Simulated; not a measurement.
Theory: DFT PBE, scalar-relativistic, plane waves, PAW. All cells share a 420 eV cutoff and Γ-centred k meshes spaced at most about 0.3 Å⁻¹ (about 0.25 or finer for metals, 2π included). No spin polarisation.

All energies are static (0 K, no zero-point motion).

Compare these two cells of Ga2TeO2, each relaxed at this level.

A.

```
Ga Te O
1.0
     3.47444    0.00000    0.00000
     0.00000    3.47444    0.00000
     0.00000    0.00000    8.10926
Ga Te O
2 1 2
Direct
  0.50000 0.50000 0.35042
  0.50000 0.50000 0.64958
  0.50000 0.50000 0.00000
  0.50000 0.00000 0.50000
  0.00000 0.50000 0.50000
```

B.

```
Ga Te O
1.0
    -2.01248    2.01248    5.42097
     2.01248   -2.01248    5.42097
     2.01248    2.01248   -5.42097
Ga Te O
2 1 2
Direct
  0.25000 0.75000 0.50000
  0.75000 0.25000 0.50000
  0.00000 0.00000 0.00000
  0.28956 0.28956 0.00000
  0.71044 0.71044 0.00000
```

Question: Which form is favoured at zero pressure, and by what margin per atom?

Answer: B is lower, by 168 meV/atom. A has space group P4/mmm (No. 123), 19.6 Å³/atom and no gap on its mesh; B has space group I4/mmm (No. 139), 17.6 Å³/atom and no gap. Counting O or Te atoms around Ga (for each partner element, those within 1.25 times its shortest distance or 1.15 times the sum of covalent radii, where it is the nearest in units of that sum or under 1.3; a plus sign parts groups by distance over the sum of covalent radii), A has Ga 5 and B has Ga 4+4. In A, around Ga lie 4 O at 2.12 Å, 1 Ga at 2.43 Å and 1 Te at 2.84 Å; Te has 2 Ga at 2.84 Å and 4 Te at 3.47 Å; around O lie 4 Ga at 2.12 Å and 4 O at 2.46 Å. In B, around Ga lie 4 O at 2.06 Å, 4 Ga at 2.85 Å and 4 Te at 3.38 Å; Te is surrounded by 2 O at 3.14 Å and 8 Ga at 3.38 Å; O is surrounded by 4 Ga at 2.06 Å, 4 O at 2.97 Å and 1 Te at 3.14 Å. Both come from invented guesses. The lowest form computed isn't among them: it has space group P6_3/mmc (No. 194), 18.1 Å³/atom and lies 0.34 eV/atom below the best shown.

No dispersion correction is applied, so the spacing and binding between layers, chains or molecules are poorly described (I4/mmm), and this can change margins and order among such cells. These runs have no spin–orbit coupling, which can matter for Te. Cells relaxed within their symmetry can be saddle points. Some structure types and database cells were kept out of the candidates from the start, so a known form may be missing.
